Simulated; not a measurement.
Below is a relaxed structure of ZnCd3S4. The cell was found from a structure generator's guess, not taken from experiment.

Method: DFT PBE, scalar-relativistic, plane waves, PAW. Cutoff 420 eV, Γ-centred mesh, Gaussian smearing, no spin polarisation.

```cif
data_structure
_symmetry_space_group_name_H-M 'P 1'
_symmetry_Int_Tables_number 1
_cell_length_a 4.0987
_cell_length_b 4.0987
_cell_length_c 13.4891
_cell_angle_alpha 90.000
_cell_angle_beta 90.000
_cell_angle_gamma 120.000
_cell_volume 196.25
loop_
_atom_site_label
_atom_site_type_symbol
_atom_site_fract_x
_atom_site_fract_y
_atom_site_fract_z
_atom_site_occupancy
Zn1 Zn 0.33333 0.66667 0.25008 1
Cd1 Cd 0.00000 0.00000 0.00949 1
Cd2 Cd 0.00000 0.00000 0.49267 1
Cd3 Cd 0.66667 0.33333 0.75106 1
S1 S 0.00000 0.00000 0.19959 1
S2 S 0.00000 0.00000 0.68204 1
S3 S 0.33333 0.66667 0.42461 1
S4 S 0.66667 0.33333 0.94046 1
```

The zero of energy is the elements' standard structures at the same level; no fitted shifts are applied.

(1) Find its symmetry and describe it.

(2) How far does it lie from the elements in energy?

(3) Is it a metal?

Results:

(1) P3m1 (No. 156). Conventional cell: a = 4.099 Å, c = 13.489 Å. Around Zn lie 4 S at 2.35–2.46 Å; around Cd on its first site lie 4 S at 2.54–2.56 Å; Cd on its second site has 4 S at 2.54–2.55 Å; around S on its first site lie 3 Zn at 2.46 Å and 1 Cd at 2.56 Å; 4 more sites not described.

(2) −0.676 eV/atom. It lies below the elements, which doesn't yet make it stable against other compounds or structures.

(3) No, the gap on the 12×12×2 mesh is 1.15 eV.

The last run used a 12×12×2 mesh (in the run's order of axes) for its 8-atom cell and Gaussian smearing of 0.02 eV. Kohn–Sham gaps at this level usually fall short of measured ones. The reference form of S is held partly by dispersion forces, which this level lacks. A structure relaxed within its symmetry needn't be a true minimum.

Wall times with 8 atoms in the input, where recorded: PBE single point, 14 s; PBE cell relaxation (2 runs), 71 s to 2 min each. They ran on one thread of Intel Xeon Platinum 8259CL (Skylake/Cascade Lake). Launch command: `dft run input.yaml --threads 1 --pin off --max-ram 2560MiB --backend cpu --events-out ev --progress --plain --runs-dir out`. Each time covers all that its run computed. The hosts were shared, and the program was a development build.
